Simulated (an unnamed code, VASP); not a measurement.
# Cross-check of Al26N27 (V_Al) between VASP and the unnamed code, part 2 of 2

Aim: how closely do two programs agree when they are given the same cell, functional and k mesh? Of the first pair: The structure shown is the start of the unnamed-code relaxation below; VASP solves that cell, so the two are compared at the walk's first step.

VASP 6.6.1 and the unnamed code.

So far. Step 3 (VASP: single point, r2SCAN, start cell, pair 1): The run ends at a pressure of 22.54 GPa, with forces up to 2.4 eV/Å.

## Step 6: VASP: single point, r2SCAN, relaxed atoms in a fixed cell, pair 2

Level of this step: r2SCAN, spin-polarised from a ferromagnetic start; plane waves and PAW (Al, N) (VASP).

The same cell, functional and mesh now go to VASP, with its own data sets.

INCAR reads:

```
SYSTEM = Al26N27
PREC = Accurate
ENCUT = 580
EDIFF = 1E-06
NELM = 200
ISMEAR = 0
SIGMA = 0.01
LREAL = Auto
ALGO = Normal
METAGGA = R2SCAN
LASPH = .TRUE.
NBANDS = 144
ISPIN = 2
MAGMOM = 0 0 -0 0 -0 -0 -0 -0 -0 -0 -0 -0 -0 -0 -0 -0 -0 -0 0 -0 0 0 -0 -0 -0 -0 -0 -0 -0 -0 -0 -0 -0 -0 0.47 0.07 -0 0.05 -0 -0 0.47 0.05 0.47 0.5 -0 -0 0.07 -0 -0 -0 0.07 -0 0.05
LORBIT = 11
LWAVE = .FALSE.
LCHARG = .FALSE.
ISIF = 2
ISYM = 0
NUPDOWN = 3
GGA_COMPAT = .FALSE.
LMIXTAU = .TRUE.
NCORE = 2
```

POSCAR reads:

```
Al26N27
1.0
    0.0000000000      6.3575641800      6.3575641800
    6.3575641800      0.0000000000      6.3575641800
    6.3575641800      6.3575641800      0.0000000000
Al N
26 27
Direct
    0.9987420078      0.0005209822      0.0004910210
    0.9988529284      0.0005340184      0.3339020272
    0.0014037892      0.0023031372      0.6649708593
    0.9988529284      0.3339319884      0.0005040571
    0.9989001206      0.3340101461      0.3339801849
    0.9989790089      0.3340837171      0.6671492524
    0.0014037892      0.6650008206      0.0022731759
    0.9989790089      0.6671792137      0.3340537559
    0.0010559517      0.6655062960      0.6654763348
    0.3318816979      0.0005120236      0.0004820623
    0.3298992532      0.0022634855      0.3365092882
    0.3297067833      0.0036438923      0.6647521100
    0.3298992532      0.3365392494      0.0022335242
    0.3320909661      0.3340738759      0.3340439146
    0.3304183592      0.3362008710      0.6654486222
    0.3297067833      0.6647820712      0.0036139311
    0.3304183592      0.6654785834      0.3361709097
    0.6654890985      0.0005996030      0.0005696418
    0.6654508592      0.0005320990      0.3337732470
    0.6654137506      0.0005295948      0.6669260020
    0.6654508592      0.3338032083      0.0005021378
    0.6654684404      0.3339296900      0.3338997288
    0.6671407778      0.3365651992      0.6649745349
    0.6654137506      0.6669559632      0.0004996335
    0.6671407778      0.6650044961      0.3365352380
    0.6685028215      0.6648046525      0.6647746913
    0.0821582443      0.0841060039      0.0840760427
    0.0817290052      0.0852918242      0.4168083346
    0.0816675601      0.0852586865      0.7507363486
    0.0817290052      0.4168382959      0.0852618629
    0.0824006198      0.4174990505      0.4174690893
    0.0819083483      0.4170079303      0.7507866854
    0.0816675601      0.7507663098      0.0852287252
    0.0819083483      0.7508166466      0.4169779690
    0.0670258088      0.7559935176      0.7559635564
    0.4152859426      0.0843593201      0.0843293589
    0.4156871900      0.0852488133      0.4167251392
    0.4152710918      0.0843110093      0.7503378210
    0.4156871900      0.4167551004      0.0852188520
    0.4157497293      0.4169867714      0.4169568102
    0.4208395796      0.4022428282      0.7559290655
    0.4152710918      0.7503677822      0.0842810481
    0.4208395796      0.7559590268      0.4022128669
    0.4220419981      0.7571843644      0.7571544031
    0.7489795622      0.0840510029      0.0840210416
    0.7490188312      0.0841015231      0.4172129010
    0.7492180336      0.0843884445      0.7503597775
    0.7490188312      0.4172428622      0.0840715619
    0.7501721306      0.4168431845      0.4168132232
    0.7501483788      0.4167756606      0.7507417001
    0.7492180336      0.7503897388      0.0843584833
    0.7501483788      0.7507716613      0.4167456994
    0.7491687161      0.7503800134      0.7503500522
```

KPOINTS reads:

```
Points of the shifted mesh
1
Reciprocal
 0.2500000000  0.2500000000  0.2500000000 1
```

PAW data sets: Al and N (PBE family, release 64).

Started as:

```bash
> mpirun -np 8 vasp_std
```

Output:

```text
[banner, memory and clock lines left out]
running    8 mpi-ranks, on    1 nodes
[...]
[... a notice as in an earlier step ...]

 LDA part: xc-table for (None), standard interpolation
 POSCAR, INCAR and KPOINTS ok, starting setup
[...]
entering main loop
       N       E                     dE             d eps       ncg     rms          rms(c)
DAV:   1     0.878411246967E+03    0.87841E+03   -0.11094E+05   576   0.152E+03
DAV:   2    -0.510347637018E+03   -0.13888E+04   -0.13247E+04   720   0.310E+02
DAV:   3    -0.610978987069E+03   -0.10063E+03   -0.99512E+02   672   0.900E+01
DAV:   4    -0.612472206155E+03   -0.14932E+01   -0.14894E+01   656   0.116E+01
[...]
DAV:  21    -0.496429725746E+03   -0.21650E-05   -0.22199E-06   440   0.463E-03    0.134E-03
DAV:  22    -0.496429724728E+03    0.10179E-05   -0.33651E-07   336   0.197E-03    0.134E-03
DAV:  23    -0.496429725050E+03   -0.32159E-06   -0.70062E-08   336   0.949E-04
   1 F= -.49642973E+03 E0= -.49642973E+03  d E =-.165507E-14  mag=     3.0000
```

Hardware: 8 MPI ranks of Intel Xeon Platinum 8488C (Sapphire Rapids), shared host.

Parts of OUTCAR (step 6):

```text
  FREE ENERGIE OF THE ION-ELECTRON SYSTEM (eV)
  ---------------------------------------------------
  free  energy   TOTEN  =      -496.4297250496 eV

  energy  without entropy=     -496.4297250496  energy(sigma->0) =     -496.42972505

 magnetization (x)
# of ion       s       p       d       tot
------------------------------------------
    1       -0.000   0.000   0.000   0.000
    2       -0.000   0.000   0.000   0.000
    3       -0.003  -0.003   0.000  -0.005
    4       -0.000   0.000   0.000   0.000
    5       -0.000  -0.000   0.000  -0.001
    6       -0.000  -0.000   0.000  -0.001
    7       -0.003  -0.003   0.000  -0.005
    8       -0.000  -0.000   0.000  -0.001
    9       -0.002  -0.002   0.000  -0.004
   10       -0.000  -0.001   0.000  -0.001
   11       -0.003  -0.003   0.000  -0.005
   12       -0.002  -0.003   0.000  -0.005
   13       -0.003  -0.003   0.000  -0.005
[...]
--------------------------------------------------
tot          0.075   2.067   0.000   2.141
```

The run ends at a pressure of 23.11 GPa, with forces up to 0.012 eV/Å.

## Step 7: Side by side

What differs besides the data sets and the points named for the pairs above, as far as they apply: site moments are counted in spheres of each program's own size. Total energies have different zeros and are not compared.

The two programs side by side:

```tsv
quantity	unnamed code	VASP	difference
total moment, fixed by the input (μB)	3.00	3.00	0.00
moment on N44 (μB)	0.50	0.50	0.00
moment on N35 (μB)	0.47	0.47	0.00
moment on N43 (μB)	0.47	0.47	0.00
moment on N41 (μB)	0.47	0.47	0.00
moment on N36 (μB)	0.07	0.06	0.00
moment on N51 (μB)	0.07	0.06	0.00
moment on N47 (μB)	0.07	0.06	0.00
```

The largest component of a force difference here is 11 meV/Å.

## Step 8: Summary of results

```yaml
r_m_s_force_difference_single_point_r2scan_start_cell_pair_1: 1.2 % of the r.m.s. force
difference_in_moment_on_n44_single_point_r2scan_relaxed_atoms_in_a_fixed_cell_pair_2: 0.0030 μB
```

In words: The r.m.s. force difference is 1.2 % of the r.m.s. force (single point, r2SCAN, start cell, pair 1), within the 3 % picked in this series as the mark of a large difference. How closely two codes agree says nothing of how well the functional describes the real material.

[Lines on the potential files, build, host, timing and source positions are cut from VASP's logs without a mark.]

[Logs are printed without paths, hosts, clocks, repeated set-up lines and the standing remarks that a program may print on its own settings, such as how far it seeks lower states.]

[Hosts, paths, dates, database ids (printed as entryN), source tags and the programs' standing remarks are cut or masked in the printed files.]

[VASP runs that did not converge can be left out without a line of their own.]
